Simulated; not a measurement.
A 6-atom cell of ZrTiO4 built on tetragonal HfO2 (relaxed group P-4m2) was relaxed with 3 functionals in a plane-wave code, cell and atoms free, the symmetry of the start kept (meshes: PBE 6×6×4, r2SCAN 6×6×4, PBEsol 6×6×4). (Calculated; spin-unpolarised; the phase may be known or hypothetical.)

The PBEsol result:
```cif
data_structure
_symmetry_space_group_name_H-M 'P-4m2'
_symmetry_Int_Tables_number 115
_cell_length_a 3.4790
_cell_length_b 3.4790
_cell_length_c 5.1517
_cell_angle_alpha 90.000
_cell_angle_beta 90.000
_cell_angle_gamma 90.000
_cell_volume 62.35
loop_
_atom_site_label
_atom_site_type_symbol
_atom_site_symmetry_multiplicity
_atom_site_Wyckoff_symbol
_atom_site_fract_x
_atom_site_fract_y
_atom_site_fract_z
_atom_site_occupancy
Ti1 Ti 1 c 0.50000 0.50000 0.50000 1
Zr1 Zr 1 a 0.00000 0.00000 0.00000 1
O1 O 2 g 0.50000 0.00000 0.67207 1
O2 O 2 g 0.00000 0.50000 0.80396 1
```

The symmetry is P-4m2 (No. 115, tetragonal); a = 3.479 Å, c = 5.152 Å in the conventional setting, 10.39 Å³ an atom. Around Ti lie 8 O at 1.95–2.34 Å; around Zr lie 8 O at 2.01–2.42 Å; around O lie 2 Ti at 1.95 Å and 2 Zr at 2.42 Å; around O lie 2 Zr at 2.01 Å and 2 Ti at 2.34 Å.

Q: Order the functionals by the relaxed volume, smallest first.
A. PBEsol
B. r2SCAN
C. PBE

A: A (10.39 Å³/atom), B (10.58 Å³/atom), C (10.86 Å³/atom).

Q: How does the cell change with PBE?

A: a = 3.513 Å, c = 5.282 Å; the volume differs by +4.5 % from PBEsol's. Ti has 8 O at 1.96–2.41 Å; Zr has 8 O at 2.02–2.50 Å; O has 2 Ti at 1.96 Å and 2 Zr at 2.50 Å (further sites aren't listed).

Q: How does the cell change with r2SCAN?

A: a = 3.490 Å, c = 5.208 Å; the volume differs by +1.8 % from PBEsol's. Ti is surrounded by 8 O at 1.95–2.37 Å; Zr is surrounded by 8 O at 2.01–2.46 Å; O is surrounded by 2 Ti at 1.95 Å and 2 Zr at 2.46 Å (further sites aren't listed).

Q: Held at the r2SCAN cell, what mean stress does PBE find, and does its sign point to its own minimum?

A: Yes. PBE +4.70 GPa, and its relaxed volume is +2.7 % from r2SCAN's. Compression counts positive, so a positive stress asks for a larger cell.

Wall-clock times with 6 atoms in the input: PBE band structure, 5.1 s; PBEsol relaxation, 13 s; PBE relaxation, 14 s; r2SCAN relaxation, 21 s. They ran on 4 threads of Arm Neoverse V2. Launch command: `dft run input.yaml --threads 4 --pin off --max-ram 6451MiB --backend cpu --events-out ev --progress --plain --runs-dir out`. This isn't a like-for-like benchmark. The hosts were shared with other jobs. The program was a development build.
